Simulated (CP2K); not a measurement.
Write the native input for CP2K 2026.2 that does the following.

```
Task                                : single point
Functional                          : PBE
Potentials or basis                 : POTENTIAL_UZH Mg GTH-SCAN-q10, Se GTH-SCAN-q6; DZVP-MOLOPT-SR-GTH basis
Density cutoff                      : 19048 eV
k mesh                              : 9 × 9 × 6
Occupations                         : fermi-dirac, width 0.05 eV
Spin                                : no spin polarisation
SCF solver                          : diagonalisation with k points
Quickstep method                    : GPW
EPS_DEFAULT                         : 1.0E-9
EPS_SCF                             : 1.0E-6
MAX_SCF                             : 100
SCF_GUESS                           : ATOMIC
k points reduced by the point group : yes
Mesh centred on Gamma               : yes
CHOLESKY                            : OFF
EPS_EIGVAL                          : 1.0E-7
MIXING METHOD                       : BROYDEN_MIXING
MIXING ALPHA                        : 0.4
NBUFFER                             : 8
NGRIDS                              : 5
Basis sets                          : Mg DZVP-MOLOPT-SR-GTH-q10, Se DZVP-MOLOPT-SR-GTH-q6
Potentials                          : Mg GTH-SCAN-q10 of POTENTIAL_UZH, Se GTH-SCAN-q6 of POTENTIAL_UZH
ADDED_MOS                           : [10]
REL_CUTOFF (Ry)                     : 60 Ry
MIXING BETA (1/bohr)                : 1.5 1/bohr
CUTOFF of the grids                 : 1400 Ry
```

Crystal: MgSe.

```
Mg Se
1.0
     3.05410    0.00000    0.00000
     0.00000    3.11211    0.00000
     0.00000    0.00000    4.87711
Mg Se
1 1
Direct
  0.00000 0.00000 0.00000
  0.00000 0.50000 0.50000
```

The cell was built by a generator and needn't be a form met in nature.

These files were run (other wordings do the same):

mgse_scf.inp

```
&GLOBAL
  PROJECT mgse_scf
  RUN_TYPE ENERGY_FORCE
  PRINT_LEVEL LOW
&END GLOBAL
&FORCE_EVAL
  METHOD QS
  STRESS_TENSOR ANALYTICAL
  &DFT
    BASIS_SET_FILE_NAME BASIS_MOLOPT
    POTENTIAL_FILE_NAME POTENTIAL_UZH
    &MGRID
      CUTOFF 1400
      REL_CUTOFF 60
      NGRIDS 5
    &END MGRID
    &QS
      METHOD GPW
      EPS_DEFAULT 1.0E-9
    &END QS
    &KPOINTS
      SCHEME MONKHORST-PACK 9 9 6
      GAMMA_CENTERED T
      SYMMETRY T
      SYMMETRY_BACKEND SPGLIB
    &END KPOINTS
    &SCF
      SCF_GUESS ATOMIC
      EPS_SCF 1.0E-6
      MAX_SCF 100
      ADDED_MOS 10
      CHOLESKY OFF
      EPS_EIGVAL 1.0E-7
      &DIAGONALIZATION ON
        ALGORITHM STANDARD
      &END DIAGONALIZATION
      &MIXING ON
        METHOD BROYDEN_MIXING
        ALPHA 0.4
        BETA 1.5
        NBUFFER 8
      &END MIXING
      &SMEAR ON
        METHOD FERMI_DIRAC
        ELECTRONIC_TEMPERATURE [K] 580.226
      &END SMEAR
    &END SCF
    &XC
      &XC_FUNCTIONAL PBE
      &END XC_FUNCTIONAL
    &END XC
    &PRINT
      &KPOINTS ON
      &END KPOINTS
      &MULLIKEN ON
      &END MULLIKEN
      &MO ON
        ENERGIES T
        OCCUPATION_NUMBERS T
        &EACH
          QS_SCF 0
        &END EACH
        ADD_LAST NUMERIC
      &END MO
      &LOWDIN ON
      &END LOWDIN
      &HIRSHFELD ON
        SHAPE_FUNCTION DENSITY
      &END HIRSHFELD
      &E_DENSITY_CUBE ON
        STRIDE 2
      &END E_DENSITY_CUBE
      &V_HARTREE_CUBE ON
        STRIDE 2
      &END V_HARTREE_CUBE
      &ELF_CUBE ON
        STRIDE 2
      &END ELF_CUBE
    &END PRINT
  &END DFT
  &SUBSYS
    &CELL
      A 3.0541022600 0.0000000000 0.0000000000
      B 0.0000000000 3.1121116000 0.0000000000
      C 0.0000000000 0.0000000000 4.8771131200
      PERIODIC XYZ
    &END CELL
    &COORD
      SCALED
      Mg  0.0000000000 0.0000000000 0.0000000000
      Se  0.0000000000 0.5000000000 0.5000000000
    &END COORD
    &KIND Mg
      BASIS_SET DZVP-MOLOPT-SR-GTH-q10
      POTENTIAL GTH-SCAN-q10
    &END KIND
    &KIND Se
      BASIS_SET DZVP-MOLOPT-SR-GTH-q6
      POTENTIAL GTH-SCAN-q6
    &END KIND
    &PRINT
      &ATOMIC_COORDINATES ON
      &END ATOMIC_COORDINATES
      &CELL ON
      &END CELL
    &END PRINT
  &END SUBSYS
  &PRINT
    &FORCES ON
    &END FORCES
    &STRESS_TENSOR ON
    &END STRESS_TENSOR
  &END PRINT
&END FORCE_EVAL
```

Potentials or basis: POTENTIAL_UZH Mg GTH-SCAN-q10, Se GTH-SCAN-q6; DZVP-MOLOPT-SR-GTH basis.

Launch:

```bash
$ OMP_NUM_THREADS=1 cp2k.psmp -i mgse_scf.inp -o mgse_scf.out
```

It gave:

```
Pressure               : 0.5 GPa
Band gap on the k mesh : none (metal or under the smearing width)
Mulliken charges       : Mg +0.29; Se -0.29 e
Hirshfeld charges      : Mg +0.18; Se -0.18 e
```

Caveat: Mulliken charges move with the basis; the potentials were made for another functional, which shifts forces and pressure; the basis of atomic orbitals isn't converged, which shifts pressures, moduli and gaps.

Wall time 14 s on 1 thread of Arm Neoverse V2 (shared host), peak memory 0.55 GiB.
